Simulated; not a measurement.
This run works on a generated trial structure, not on a known crystal.

Input and command of a plane-wave DFT calculation:

```yaml
crystal:
  lattice:
    - [-2.0289166386, 2.0289166386, 4.9160196279]
    - [2.0289166386, -2.0289166386, 4.9160196279]
    - [2.0289166386, 2.0289166386, -4.9160196279]
  atoms:
    - { symbol: "Y", position: [0.0, 0.0, 0.0] }
    - { symbol: Si, position: [0.3842210107, 0.3842210107, 0.0] }
    - { symbol: Si, position: [0.6157789893, 0.6157789893, 0.0] }
    - { symbol: Pd, position: [0.75, 0.25, 0.5] }
    - { symbol: Pd, position: [0.25, 0.75, 0.5] }
basis:
  ecutwfc: 420
kpoints:
  mp_grid: { grid: [10, 10, 10] }
hamiltonian:
  xc: pbe
scf:
  occupations: { method: gaussian, width: 0.1 }
output:
  forces: true
  stress: true
  eigenvalues: true
  write_density: true
  write_potential: true
  elf: true
  volumetric_format: npy
relax:
  adjacent_minimum: "off"
  f_tol: 0.01
  max_steps: 30
  cell: { stress_tol: 0.1, fix: [volume] }
```

```bash
dft run input.yaml --threads 1 --pin off --max-ram 2560MiB --backend cpu --events-out ev --progress --plain --runs-dir out
```

Processor: Arm Neoverse V2, 1 thread, on a host shared with other jobs.

**Question.** How long does it run, and how much memory does it take?

**Answer.** About 71 s, peak memory 0.52 GiB. It solves 33 bands at 102 k points (after reduction by symmetry) with about 1621 plane waves, in 21 SCF iterations over 4 ionic steps.
